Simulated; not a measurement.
Computed with DFT PBE, scalar-relativistic, plane waves, PAW. Settings: cutoff 420 eV, Γ-centred meshes spaced at most about 0.3 Å⁻¹, and about 0.25 Å⁻¹ or finer for metals (2π included), Gaussian smearing. No spin polarisation in the final relaxations.

All energies are static (0 K, no zero-point motion).

Compare these two cells of ZrTi3N4, each relaxed at this level.

A.

```cif
data_structure
_symmetry_space_group_name_H-M 'P4/mmm'
_symmetry_Int_Tables_number 123
_cell_length_a 3.0847
_cell_length_b 3.0847
_cell_length_c 8.6891
_cell_angle_alpha 90.000
_cell_angle_beta 90.000
_cell_angle_gamma 90.000
_cell_volume 82.68
loop_
_atom_site_label
_atom_site_type_symbol
_atom_site_symmetry_multiplicity
_atom_site_Wyckoff_symbol
_atom_site_fract_x
_atom_site_fract_y
_atom_site_fract_z
_atom_site_occupancy
Zr1 Zr 1 a 0.00000 0.00000 0.00000 1
Ti1 Ti 1 b 0.00000 0.00000 0.50000 1
Ti2 Ti 2 h 0.50000 0.50000 0.26259 1
N1 N 2 g 0.00000 0.00000 0.74170 1
N2 N 1 d 0.50000 0.50000 0.50000 1
N3 N 1 c 0.50000 0.50000 0.00000 1
```

B.

```cif
data_structure
_symmetry_space_group_name_H-M 'Pm-3m'
_symmetry_Int_Tables_number 221
_cell_length_a 4.3563
_cell_length_b 4.3563
_cell_length_c 4.3563
_cell_angle_alpha 90.000
_cell_angle_beta 90.000
_cell_angle_gamma 90.000
_cell_volume 82.67
loop_
_atom_site_label
_atom_site_type_symbol
_atom_site_symmetry_multiplicity
_atom_site_Wyckoff_symbol
_atom_site_fract_x
_atom_site_fract_y
_atom_site_fract_z
_atom_site_occupancy
Zr1 Zr 1 a 0.00000 0.00000 0.00000 1
Ti1 Ti 3 c 0.50000 0.50000 0.00000 1
N1 N 3 d 0.00000 0.00000 0.50000 1
N2 N 1 b 0.50000 0.50000 0.50000 1
```

Question: Which placement of the atoms is lower in energy, and by how much?

Answer: A is lower, by 11 meV/atom. The two share one framework of sites and differ in which element sits where. A has Zr and Ti ordered on rock salt sites, space group P4/mmm (No. 123), 10.3 Å³/atom and no gap on its mesh; B has Zr and Ti ordered on rock salt sites, space group Pm-3m (No. 221), 10.3 Å³/atom and no gap. Counting N atoms around Ti and Zr (those within 1.25 times the shortest such distance or 1.15 times the sum of covalent radii), A and B both have Zr 6, Ti 6. In A, around Zr lie 6 N at 2.18–2.24 Å, 4 Zr at 3.08 Å and 8 Ti at 3.16 Å; Ti on a site of symmetry 4/mmm has 6 N at 2.10–2.18 Å; around N on a site of symmetry 4mm lie 5 Ti at 2.10–2.18 Å and 1 Zr at 2.24 Å; 3 more sites not described. In B, around Zr lie 6 N at 2.18 Å and 12 Ti at 3.08 Å; around Ti lie 6 N at 2.18 Å, 4 Zr at 3.08 Å and 8 Ti at 3.08 Å; N on a site of symmetry 4/mmm has 2 Zr at 2.18 Å and 4 Ti at 2.18 Å; 1 more site not described. Both come from invented guesses.

For metals, differences of a few meV/atom aren't resolved. Cells relaxed within their symmetry can be saddle points.

Cost: of two of the runs behind this (PBE cell relaxation; inputs of 8 atoms), the shorter needed 15 s of wall time and the longer 50 s, on one thread of AMD EPYC 9R45 (Zen 5). Launch command: `dft run input.yaml --threads 1 --pin off --max-ram 2560MiB --backend cpu --events-out ev --progress --plain --runs-dir out`. The hosts were shared with other jobs. The program was a development build.
